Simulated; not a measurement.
**Structure optimisation: calcium, hcp**

These are results of an electronic-structure code, DFT, revPBE, plane waves (420 eV) with PAW, scalar-relativistic, not measurements. (PAW data from PBE, frozen cores regenerated.)

k-point mesh 9×9×5, Fermi-Dirac smearing 0.1 eV, no spin polarisation. Cell and atoms relax.

Starting structure:

```yaml
crystal:
  lattice:
    - [3.9515900202, 0.0, 0.0]
    - [-1.9757950101, 3.4221773429, 0.0]
    - [0.0, 0.0, 6.4529465031]
  atoms:
    - { symbol: Ca, position: [0.3333333333, 0.6666666667, 0.25] }
    - { symbol: Ca, position: [0.6666666667, 0.3333333333, 0.75] }
hamiltonian:
  xc: revpbe
  pseudopotentials:
    kind: paw
    paw:
      Ca: "pseudopotentials/Ca.paw"
basis:
  ecutwfc: 420
  fft_grid_basis: typed
kpoints:
  mp_grid: { grid: [9, 9, 5], shift: [0, 0, 0] }
magnetization:
  spin_polarized: false
scf:
  occupations: { method: fermi_dirac, width: 0.1 }
relax:
  max_steps: 60
  f_tol: 0.01
  cell: {}
```

Problem. The pressure at the start is 0.2 GPa. By how much does the volume change?

Solution. From 43.63 to 44.19 Å³ per atom, 1.3 %. The final cell has a = 3.961 Å, c = 6.504 Å (c/a = 1.642).

Problem. How much energy does the relaxation gain?

Solution. 0.5 meV per atom.

Path of the relaxation (the plane waves are chosen anew near the end, which can shift the energy a little):

```json
{"step": "0", "E − E(final) (meV/atom)": "0.49", "V (Å³/atom)": "43.632", "P (GPa)": "0.22", "max force (eV/Å)": "0.000"}
{"step": "1", "E − E(final) (meV/atom)": "0.15", "V (Å³/atom)": "43.902", "P (GPa)": "0.11", "max force (eV/Å)": "0.000"}
{"step": "2", "E − E(final) (meV/atom)": "0.03", "V (Å³/atom)": "44.194", "P (GPa)": "0.00", "max force (eV/Å)": "0.000"}
{"step": "3", "E − E(final) (meV/atom)": "0.00", "V (Å³/atom)": "44.194", "P (GPa)": "0.00", "max force (eV/Å)": "0.000"}
```

Cost: the revPBE relaxation behind this (2 atoms in its input) took 3.5 s of wall time on 2 threads (processor not recorded). The program was a development build.
